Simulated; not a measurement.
# What strain does to GeSe₂ (CdI2 type)

GeSe₂, CdI2 type, relaxed with r2SCAN+rVV10. It is trigonal, P-3m1 (No. 164); conventional cell a = 3.598 Å, c = 6.146 Å, 22.97 Å³ an atom. Ge has 6 Se at 2.56 Å; Se has 3 Ge at 2.56 Å.

The axes x, y and z are those of this cell:
```yaml
crystal:
  lattice:
    - [3.59832, 0.00000, 0.00000]
    - [-1.79916, 3.11624, 0.00000]
    - [0.00000, 0.00000, 6.14616]
  atoms:
    - { symbol: Ge, position: [0.00000, 0.00000, 0.00000] }
    - { symbol: Se, position: [0.33333, 0.66667, 0.24238] }
    - { symbol: Se, position: [0.66667, 0.33333, 0.75762] }
```

Unstrained: The HSE06 gap is indirect, 0.347 eV (k = (0, 0.146, -0.133) to k = (0, 0.469, 0.359)), below the direct gap of 1.117 eV at k = (0, 0.469, 0.359). Meshes: HSE06 6×6×4. Strains are changes of length per length, and xy shears are angles. After each strain the atoms were relaxed again with r2SCAN+rVV10 within the symmetry that the strain leaves, so tilts or polar shifts that break it weren't tested; points keep the names that they have in the unstrained zone. Note: simulated data, non-magnetic, for a generated structure that need not be the stable one.

Changes of the least gap in eV (an overlap counts as a negative gap):
```csv
strain,volume change (%),space group,HSE06
uniaxial +0.5 % along x,+0.5,C2/m,-0.012
"epitaxial +4.0 % in the xy plane, free normal strain -5.58 %",+2.1,P-3m1,-0.204
"epitaxial +2.5 % in the xy plane, free normal strain -2.31 %",+2.6,P-3m1,+0.073
"xy shear, engineering strain (angle) +4.0 %",0.0,P-1,-0.300
isotropic +4.0 % on every length,+12.5,P-3m1,+0.271
```

Uniaxial +0.5 % along x, other directions held. HSE06: the gap goes from 0.347 to 0.335 eV (-0.012 eV); the edges go from (0, 0.146, -0.133) → (0, 0.469, 0.359) to (0.148, 0, 0.130) → (0, 0.466, 0.354).

Epitaxial +4.0 % in the xy plane, free normal strain -5.58 %. HSE06: the gap goes from 0.347 to 0.143 eV (-0.204 eV); the edges go from (0, 0.146, -0.133) → (0, 0.469, 0.359) to Γ–K (0.18) → (0, 0.438, 0.312); so small a gap is at the limit of these settings.

Epitaxial +2.5 % in the xy plane, free normal strain -2.31 %. HSE06: the gap goes from 0.347 to 0.420 eV (+0.073 eV); the edges go from (0, 0.146, -0.133) → (0, 0.469, 0.359) to Γ–K (0.25) → (0, 0.456, 0.328).

Xy shear, engineering strain (angle) +4.0 %. HSE06: the gap goes from 0.347 to 0.047 eV (-0.300 eV); the edges go from (0, 0.146, -0.133) → (0, 0.469, 0.359) to (0.155, 0.001, 1/8) → (0.466, -0.469, 0.339); so small a gap is at the limit of these settings.

Isotropic +4.0 % on every length. HSE06: the gap goes from 0.347 to 0.618 eV (+0.271 eV); the edges go from (0, 0.146, -0.133) → (0, 0.469, 0.359) to (0, 0.169, -0.112) → (0, 0.474, 0.326).

Spin-orbit coupling is left out.

Where an edge lies off the special points, it is a point of the mesh or the k point where a search put PBE's edge or least direct gap, reused for the other functionals, whose own edges may lie a little apart.

Coordinates of k points refer to the reciprocal vectors of the primitive cell of the runs.

The meshes of the hybrids are coarse, so their gaps aren't converged to the digits shown.

Time and hardware: 6 timed runs behind this (HSE06 single point; inputs of 3 atoms) needed 3.3 to 5.1 min of wall time each (median 4.5 min), on 4 threads of Intel Xeon at 2.5 GHz (Skylake/Cascade Lake). Launch command: `dft run input.yaml --threads 4 --pin off --max-ram 4608MiB --backend cpu --events-out ev --progress --plain --runs-dir out`. The hosts were shared, and the program was a development build.
